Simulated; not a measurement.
**NiB15P16 single point**

input.yaml

```yaml
crystal:
  lattice:
    - [-4.51204705, 4.51204705, 4.51204705]
    - [4.51204705, -4.51204705, 4.51204705]
    - [4.51204705, 4.51204705, -4.51204705]
  atoms:
    - { symbol: Ni, position: [0.0, 0.0, 0.0], spin: 3.0 }
    - { symbol: B, position: [0.0, 0.25, 0.75] }
    - { symbol: B, position: [0.0, 0.5, 0.5] }
    - { symbol: B, position: [0.0, 0.75, 0.25] }
    - { symbol: B, position: [0.25, 0.0, 0.75] }
    - { symbol: B, position: [0.25, 0.25, 0.5] }
    - { symbol: B, position: [0.25, 0.5, 0.25] }
    - { symbol: B, position: [0.25, 0.75, 0.0] }
    - { symbol: B, position: [0.5, 0.0, 0.5] }
    - { symbol: B, position: [0.5, 0.25, 0.25] }
    - { symbol: B, position: [0.5, 0.5, 0.0] }
    - { symbol: B, position: [0.5, 0.75, 0.75] }
    - { symbol: B, position: [0.75, 0.0, 0.25] }
    - { symbol: B, position: [0.75, 0.25, 0.0] }
    - { symbol: B, position: [0.75, 0.5, 0.75] }
    - { symbol: B, position: [0.75, 0.75, 0.5] }
    - { symbol: P, position: [0.25138021, 0.25138021, 0.25138021] }
    - { symbol: P, position: [0.25, 0.5, 0.0] }
    - { symbol: P, position: [0.25, 0.75, 0.75] }
    - { symbol: P, position: [0.25, 0.0, 0.5] }
    - { symbol: P, position: [0.5, 0.25, 0.0] }
    - { symbol: P, position: [0.5, 0.5, 0.75] }
    - { symbol: P, position: [0.5, 0.75, 0.5] }
    - { symbol: P, position: [0.5, 0.0, 0.25] }
    - { symbol: P, position: [0.75, 0.25, 0.75] }
    - { symbol: P, position: [0.75, 0.5, 0.5] }
    - { symbol: P, position: [0.75, 0.75, 0.25] }
    - { symbol: P, position: [0.74861979, 0.0, 0.0] }
    - { symbol: P, position: [0.0, 0.25, 0.5] }
    - { symbol: P, position: [0.0, 0.5, 0.25] }
    - { symbol: P, position: [0.0, 0.74861979, 0.0] }
    - { symbol: P, position: [0.0, 0.0, 0.74861979] }
kpoints:
  mp_grid: { grid: [3, 3, 3], shift: [0.0, 0.0, 0.0] }
magnetization:
  spin_polarized: true
scf:
  occupations: { method: fermi_dirac, width: 0.0813 }
  lower_state_search: "off"
  max_iter: 200
hamiltonian:
  pseudopotentials: { kind: paw }
  xc: r2scan
basis:
  ecutwfc: 500
  fft_grid_basis: typed
output:
  forces: true
  stress: true
  eigenvalues: true
  bader: true
  populations: true
  elf: true
  write_potential: true
  volumetric_format: npy
  dos:
    e_range: [-12, 8]
    de: 0.05
    projected: { site_lists: { B: [B], Ni: [Ni], P: [P] } }
checkpoint:
  read: saved_state
```

The saved state is an earlier solution for the same cell, perhaps on another mesh. Magnetic state (reached from a saved solution, and it need not be the lowest): Ni1 up.

Excerpt of what it printed:

```
Pseudopotentials: kind: paw
Pseudopotential: Ni, paw, valence charge 18, recommended cutoff 500 eV (meta_gga), Ni.paw
Pseudopotential: B, paw, valence charge 3, recommended cutoff 500 eV (meta_gga), B.paw
Pseudopotential: P, paw, valence charge 5, recommended cutoff 500 eV (meta_gga), P.paw
Functional definition: r2SCAN
  exchange = r2scan_x(k0 = k0, k1 = k1, a1 = a1)
  correlation = r2scan_c
Crystal: 32 atoms, lattice volume = 367.435 Å³
Basis set: ecut = 500 eV, 9405 PW (Γ), exchange–correlation on 240×240×240 points (64 copies of the dense FFT grid, shifted against one another)
Bands: 105, of which v1, the nominal top of the filled ones, is band 72 counted from 1 (71 counted from 0)
Symmetry: 24 space group operations
Space group: I-43m (ITA 217), of the structure as read, at distance tolerance 7.2e-5 Å
Magnetic group: BNS 217.78 (UNI 1580), of the structure as read, at distance tolerance 7.2e-5 Å
k-points: 4 of 27 (time reversal used)
Initial density: read from a saved state, or passed on in memory by an earlier SCF of this step, an earlier step, the calling program or the single point that the run made first
Starting moments: Σ|m| = 3 μB on 1 of 32 sites; this step starts from the density that it was given
Functional: x = r2scan, c = r2scan; τ floored in thin density (d = 2e-4 eV/Å³)
SCF iter   1: F=-20352.0920 eV  Δρ=4.39e-3  dr2=1.87e-3  dr2_τ=3.49e-3  dr2_m=4.93e-2  M=1.655 μB ∫|m|=1.684 μB
SCF iter   2: F=-20352.1135 eV  Δρ=1.06e-3  dr2=8.97e-4  dr2_τ=5.35e-4  dr2_m=3.03e-4  M=1.634 μB ∫|m|=1.660 μB  κ⁻¹=1.0e0(r=1)
SCF iter   3: F=-20352.1140 eV  Δρ=4.34e-4  dr2=1.31e-4  dr2_τ=7.27e-5  dr2_m=1.71e-4  M=1.632 μB ∫|m|=1.658 μB  κ⁻¹=1.7e-1(r=2)
SCF iter   4: F=-20352.1141 eV  Δρ=2.17e-4  dr2=2.03e-5  dr2_τ=1.96e-6  dr2_m=1.12e-4  M=1.630 μB ∫|m|=1.655 μB  κ⁻¹=9.9e-2(r=3)
SCF iter   5: F=-20352.1144 eV  Δρ=1.46e-4  dr2=5.61e-6  dr2_τ=7.46e-7  dr2_m=6.15e-5  M=1.629 μB ∫|m|=1.654 μB  κ⁻¹=2.9e-4(r=4)
SCF iter   6: F=-20352.1144 eV  Δρ=1.10e-4  dr2=1.50e-6  dr2_τ=3.43e-7  dr2_m=3.34e-5  M=1.628 μB ∫|m|=1.654 μB  κ⁻¹=2.2e-5(r=5)
SCF iter   7: F=-20352.1144 eV  Δρ=8.20e-5  dr2=3.22e-7  dr2_τ=1.85e-7  dr2_m=2.12e-5  M=1.627 μB ∫|m|=1.653 μB
SCF iter   8: F=-20352.1144 eV  Δρ=9.67e-6  dr2=4.52e-7  dr2_τ=4.60e-8  dr2_m=2.08e-7  M=1.625 μB ∫|m|=1.650 μB  κ⁻¹=1.0e0(r=1)
SCF iter   9: F=-20352.1144 eV  Δρ=7.37e-6  dr2=2.47e-7  dr2_τ=3.73e-9  dr2_m=1.43e-7  M=1.624 μB ∫|m|=1.649 μB  κ⁻¹=1.2e-2(r=2)
SCF iter  10: F=-20352.1144 eV  Δρ=6.00e-6  dr2=2.61e-7  dr2_τ=5.89e-10  dr2_m=6.29e-8  M=1.623 μB ∫|m|=1.648 μB  κ⁻¹=1.5e-3(r=3)
SCF iter  11: F=-20352.1144 eV  Δρ=3.81e-6  dr2=1.76e-7  dr2_τ=2.65e-10  dr2_m=3.04e-8  M=1.622 μB ∫|m|=1.647 μB  κ⁻¹=4.3e-4(r=4)
SCF iter  12: F=-20352.1144 eV  Δρ=2.42e-6  dr2=5.99e-8  dr2_τ=1.78e-10  dr2_m=6.15e-9  M=1.621 μB ∫|m|=1.646 μB  κ⁻¹=1.5e-4(r=5)
SCF iter  13: F=-20352.1144 eV  Δρ=1.17e-6  dr2=7.37e-9  dr2_τ=1.42e-10  dr2_m=7.66e-10  M=1.621 μB ∫|m|=1.646 μB
Magnetization: 1.6205 μB (72.3103 up, 70.6897 down)
Absolute magnetization: 1.6474 μB (∫|ρ↑−ρ↓|, with the PAW one-centre terms)
Spin contamination: 0.0102 ħ² per cell (⟨S²⟩ above its minimum at these occupations)
Per-site moments (μB) at R_I (Å): [(0.3960, 0.8104), (0.0122, 0.8045), (0.0120, 0.8059), (0.0122, 0.8045), (0.0122, 0.8045), (0.0122, 0.8045), (0.0122, 0.8045), (0.0122, 0.8045), (0.0120, 0.8059), (0.0122, 0.8045), (0.0120, 0.8059), (0.0122, 0.8045), (0.0122, 0.8045), (0.0122, 0.8045), (0.0122, 0.8045), (0.0122, 0.8045), (0.0501, 0.8045), (0.0074, 0.8059), (0.0074, 0.8059), (0.0074, 0.8059), (0.0074, 0.8059), (0.0074, 0.8059), (0.0074, 0.8059), (0.0074, 0.8059), (0.0074, 0.8059), (0.0074, 0.8059), (0.0074, 0.8059), (0.0501, 0.8045), (0.0074, 0.8059), (0.0074, 0.8059), (0.0501, 0.8045), (0.0501, 0.8045)]
Free energy (F): -20352.1144 eV
Harris-Foulkes:  -20352.1144 eV  (|F-HF|=3.62e-8)
Internal energy: -20351.9898 eV  (E = F + TS)
E sigma→0 (E₀):  -20352.0521 eV
Entropy (-TS):   -0.1246 eV (-3.894 meV/atom)
Fermi energy:    9.9436 eV
--- Per-component energies (eV) ---
  E_band       = -116.9745
  E_kinetic    = 2201.9756
  E_local      = -7219.0325  (includes V_loc(G=0)·N_el)
  E_nonlocal   = 1334.7166
  E_hartree    = 3009.1184
  E_xc         = -1513.6480
  E_vxc        = -1819.7265  (∫ρ·V_xc dr)
  E_paw        = -12054.2692  (= ΣΔE_a)
  E_vpaw       = -720.2614  (= ΣTr[D̂ρ^β])
  E_aug_tail   = 0.0002  (compensation charges beyond the density's cutoff)
  E_vtau       = 87.1163  (kinetic-family band-sum trace: ∫τ·v_τ [+ j·A + Jᵃ·Aᵃ] dr)
  E_ewald      = -6108.8208
  E_core_change = -2.0302  (= ΣΔE_core)
  E_smearing   = -0.1246  (= −TS)
--- Forces (eV/Å), atoms counted from 1 ---
  atom   1  Ni     0.0000     0.0000     0.0000
  atom   2  B      0.0608    -0.1199     0.1199
  atom   3  B      0.0000     0.0000     0.0000
  atom   4  B      0.0608     0.1199    -0.1199
  atom   5  B     -0.1199     0.0608     0.1199
  atom   6  B      0.1199     0.1199    -0.0608
  atom   7  B      0.1199    -0.0608     0.1199
  atom   8  B     -0.1199     0.1199     0.0608
  atom   9  B      0.0000     0.0000     0.0000
  atom  10  B     -0.0608     0.1199     0.1199
  atom  11  B      0.0000     0.0000     0.0000
  atom  12  B     -0.0608    -0.1199    -0.1199
  atom  13  B      0.1199     0.0608    -0.1199
  atom  14  B      0.1199    -0.1199     0.0608
  atom  15  B     -0.1199    -0.0608    -0.1199
  atom  16  B     -0.1199    -0.1199    -0.0608
  atom  17  P      1.9034     1.9034     1.9034
  atom  18  P     -0.1033     0.1033    -0.0616
  atom  19  P      0.0616    -0.1033    -0.1033
  atom  20  P     -0.1033    -0.0616     0.1033
  atom  21  P      0.1033    -0.1033    -0.0616
  atom  22  P      0.1033     0.1033     0.0616
  atom  23  P      0.1033     0.0616     0.1033
  atom  24  P      0.1033    -0.0616    -0.1033
  atom  25  P     -0.1033     0.0616    -0.1033
  atom  26  P      0.0616     0.1033     0.1033
  atom  27  P     -0.1033    -0.1033     0.0616
  atom  28  P      1.9034    -1.9034    -1.9034
  atom  29  P     -0.0616    -0.1033     0.1033
  atom  30  P     -0.0616     0.1033    -0.1033
  atom  31  P     -1.9034     1.9034    -1.9034
  atom  32  P     -1.9034    -1.9034     1.9034
--- Stress (GPa, compression-positive) ---
        7.7218       0.0000       0.0000
        0.0000       7.7218       0.0000
        0.0000       0.0000       7.7218
  P = ⅓ Tr σ = 7.7218 GPa (77.218 kbar)
--- Löwdin populations: 32 sites ---
  site symbol       q [e]    m [muB]
     0     Ni     17.5013     0.3808
     1      B      3.6988     0.0165
     2      B      3.6986     0.0200
     3      B      3.6988     0.0165
     4      B      3.6988     0.0165
     5      B      3.6988     0.0165
     6      B      3.6988     0.0165
     7      B      3.6988     0.0165
     8      B      3.6986     0.0200
     9      B      3.6988     0.0165
    10      B      3.6986     0.0200
    11      B      3.6988     0.0165
    12      B      3.6988     0.0165
    13      B      3.6988     0.0165
    14      B      3.6988     0.0165
    15      B      3.6988     0.0165
    16      P      4.4949     0.1755
    17      P      4.2222     0.0141
    18      P      4.2222     0.0141
    19      P      4.2222     0.0141
    20      P      4.2222     0.0141
    21      P      4.2222     0.0141
    22      P      4.2222     0.0141
    23      P      4.2222     0.0141
    24      P      4.2222     0.0141
    25      P      4.2222     0.0141
    26      P      4.2222     0.0141
    27      P      4.4949     0.1755
    28      P      4.2222     0.0141
    29      P      4.2222     0.0141
    30      P      4.4949     0.1755
    31      P      4.4949     0.1755
  spilling = 0.0096 (of n_electrons = 143.0000)
--- Bader charges: 32 sites ---
  site symbol  charge [e]  shift [e]    m [muB]
     0     Ni     -0.1996     0.0062     0.5707
     1      B      0.6356     0.0045     0.0153
     2      B      0.6426     0.0042     0.0151
     3      B      0.6356     0.0045     0.0153
     4      B      0.6356     0.0045     0.0153
     5      B      0.6356     0.0045     0.0153
     6      B      0.6356     0.0045     0.0153
     7      B      0.6356     0.0045     0.0153
     8      B      0.6427     0.0042     0.0151
     9      B      0.6356     0.0045     0.0153
    10      B      0.6427     0.0042     0.0151
    11      B      0.6357     0.0045     0.0153
    12      B      0.6356     0.0045     0.0153
    13      B      0.6356     0.0045     0.0153
    14      B      0.6357     0.0045     0.0153
    15      B      0.6356     0.0045     0.0153
    16      P     -0.3674     0.0032     0.1453
    17      P     -0.6572     0.0050     0.0200
    18      P     -0.6572     0.0050     0.0200
    19      P     -0.6572     0.0050     0.0200
    20      P     -0.6572     0.0050     0.0200
    21      P     -0.6571     0.0050     0.0200
    22      P     -0.6571     0.0050     0.0200
    23      P     -0.6572     0.0050     0.0200
    24      P     -0.6572     0.0050     0.0200
    25      P     -0.6571     0.0050     0.0200
    26      P     -0.6572     0.0050     0.0200
    27      P     -0.3675     0.0032     0.1453
    28      P     -0.6571     0.0050     0.0200
    29      P     -0.6571     0.0050     0.0200
    30      P     -0.3675     0.0032     0.1453
    31      P     -0.3675     0.0032     0.1453
```

Origin: a cell with a point defect, so it need not be a known compound. Caveats: the k mesh is coarse if the cell is a metal; atoms or cell far from equilibrium.

The run behind this (32 atoms in its input) took 2.1 min on 4 threads (processor not recorded). The program was a development build.
